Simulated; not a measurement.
# Guessed and relaxed cells of SnTeS4

This trial cell of SnTeS4 was written down by chemical analogy (P2/m, No. 10). Its size is a guess.

start.cif

```cif
data_structure
_symmetry_space_group_name_H-M 'P2/m'
_symmetry_Int_Tables_number 10
_cell_length_a 6.1000
_cell_length_b 3.7500
_cell_length_c 6.5000
_cell_angle_alpha 90.000
_cell_angle_beta 90.000
_cell_angle_gamma 90.000
_cell_volume 148.69
loop_
_atom_site_label
_atom_site_type_symbol
_atom_site_symmetry_multiplicity
_atom_site_Wyckoff_symbol
_atom_site_fract_x
_atom_site_fract_y
_atom_site_fract_z
_atom_site_occupancy
Sn1 Sn 1 a 0.00000 0.00000 0.00000 1
Te1 Te 1 f 0.00000 0.50000 0.50000 1
S1 S 2 m 0.75000 0.00000 0.66700 1
S2 S 2 n 0.25000 0.50000 0.83300 1
```

All numbers below come from DFT PBE, scalar-relativistic, plane waves, PAW. Cutoff 420 eV, Gaussian smearing, Γ-centred meshes. Cell and atoms relax first on a coarse mesh, the cell is then made exact in the group found at 0.06 to 0.08 Å, and last on a converged mesh; the steps can't lower the symmetry of their start. No spin polarisation.

end.cif

```cif
data_structure
_symmetry_space_group_name_H-M 'P2/m'
_symmetry_Int_Tables_number 10
_cell_length_a 6.5436
_cell_length_b 3.7647
_cell_length_c 6.8887
_cell_angle_alpha 90.000
_cell_angle_beta 90.053
_cell_angle_gamma 90.000
_cell_volume 169.70
loop_
_atom_site_label
_atom_site_type_symbol
_atom_site_symmetry_multiplicity
_atom_site_Wyckoff_symbol
_atom_site_fract_x
_atom_site_fract_y
_atom_site_fract_z
_atom_site_occupancy
Sn1 Sn 1 a 0.00000 0.00000 0.00000 1
Te1 Te 1 e 0.50000 0.50000 0.00000 1
S1 S 2 m 0.32189 0.00000 0.77818 1
S2 S 2 n 0.15642 0.50000 0.21663 1
```

The symmetry stays P2/m (No. 10). The volume per atom grows by 14.1 %, from 24.8 to 28.3 Å³. The shortest distance goes from 2.65 Å (Sn–S and Te–S) to 2.60 Å (Sn–S). The end is written in a standard setting, so origin, axes and order of atoms can differ from the start's.

```yaml
Volume_per_atom: 28.3 Å³
Density: 3.7 g/cm³
Formation_energy: −0.139 eV/atom
Gap_on_the_4×8×4_mesh_of_the_6-atom_cell: 0.82 eV
```

Formation energies are uncorrected and refer to the elements' standard structures at the same level. The references include grey tin. A negative formation energy is needed for stability but isn't enough: competing phases decide.

The last run used Gaussian smearing of 0.02 eV. Weakly bound directions are ill-defined at this level, which has no dispersion term. Spin–orbit coupling, which can matter for Te, is left out. The reference forms of S and Te are held partly by dispersion forces, which this level lacks. A later test with randomly moved atoms came back to the same energy, though modes that don't fit the test's cell weren't probed.

Timing: of two of the runs behind this (PBE cell relaxation; inputs of 6 atoms), the shorter needed 22 s of wall time and the longer 2.6 min, on one thread of Intel Xeon at 2.7 GHz. Launch command: `dft run input.yaml --threads 1 --pin off --max-ram 2560MiB --backend cpu --events-out ev --progress --plain --runs-dir out`. The hosts were shared, and the program was a development build.
